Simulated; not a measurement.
# LaP (zincblende): equation of state and elastic constants

One table from this session's results is given with a row withheld; the runs are named, their logs left out.

Computed with an electronic-structure code (DFT PBE, scalar-relativistic, plane waves, PAW, unless a step's input says otherwise).

2 further runs of the same task are left out: 2 that didn't finish.

## The structure to begin with

Symmetry: F-43m, No. 216, cubic system. The conventional cell has a = 6.628 Å, b = 6.628 Å, c = 6.628 Å, α = 90.00°, β = 90.00°, γ = 90.00°. Around La (site symmetry -43m) lie 4 P at 2.87 Å. P (site symmetry -43m) has 4 La at 2.87 Å as nearest neighbours.

As a file:

```xyz
2
Lattice="0.0000 3.3138 3.3138 3.3138 0.0000 3.3138 3.3138 3.3138 0.0000" Properties=species:S:1:pos:R:3 pbc="T T T"
La    0.0000    0.0000    0.0000
P     1.6569    1.6569    1.6569
```

This cell comes from an earlier session at PBE: 36.389 Å³/atom at -0.06 GPa, on a 10×10×10 mesh.

Volume factors to run: 0.980, 1.020, 0.960, 1.040, 1.070, 1.100, 0.945.

The first run:

input.yaml reads:

```yaml
crystal:
  lattice:
    - [0.0, 3.2915381192, 3.2915381192]
    - [3.2915381192, 0.0, 3.2915381192]
    - [3.2915381192, 3.2915381192, 0.0]
  atoms:
    - { symbol: La, position: [0.0, 0.0, 0.0] }
    - { symbol: P, position: [0.25, 0.25, 0.25] }
basis:
  ecutwfc: 420
  ecutrho_ratio: 4
kpoints:
  mp_grid: { grid: [10, 10, 10] }
hamiltonian:
  xc: pbe
scf:
  occupations: { method: gaussian, width: 0.05 }
output:
  forces: true
  stress: true
  eigenvalues: true
```

Launch:

```console
$ dft run input.yaml --threads 2 --pin off --max-ram 2662MiB --backend cpu --events-out ev --progress --plain --runs-dir out
```

Among the steps run: At 0.980 of the relaxed volume; Volume × 1.020; At 0.960 of the relaxed volume; Scaling the volume by 1.040; Volume × 1.070; At 1.100 of the relaxed volume; Volume × 0.945.

One table of the session follows, with a row left open; its other results are not shown here.

It belongs to the step «Energy and pressure against volume». 

```
volume (Å³/atom)  energy (meV/atom)  pressure (GPa)  gap (eV)
          34.388              16.54            2.83      1.48
          34.933               8.38            1.97      1.50
          35.661                  ?               ?         ?
          36.389               0.00           -0.06      1.53
          37.117               2.30           -0.94      1.55
          37.845               8.42           -1.74      1.56
          38.936              24.02           -2.81      1.57
          40.028              46.41           -3.74      1.59
```

Estimate the missing values for volume (Å³/atom) = 35.661.

Worked estimate for «energy (meV/atom)». A straight line through the neighbours (34.933, 8.38) and (36.389, 0.00) gives 8.38 + (0.00 − 8.38) × (35.661 − 34.933) / (36.389 − 34.933) = 4.19; a parabola fitted to 4 rows on both sides gives 1.93.

**Answer.** energy (meV/atom): 1.89; pressure (GPa): 0.91; gap (eV): 1.52. In «energy (meV/atom)» the line misses by +2.30 and the parabola by +0.04.

Wall times with 2 atoms in the input, where recorded: PBE single point (8 runs), 1.9 to 15 s each; PBE elastic-constant run, 67 s. They ran on 2 threads of Arm Neoverse V2. The times give a sense of scale, and aren't a controlled comparison. The hosts were shared with other jobs. The program was a development build.
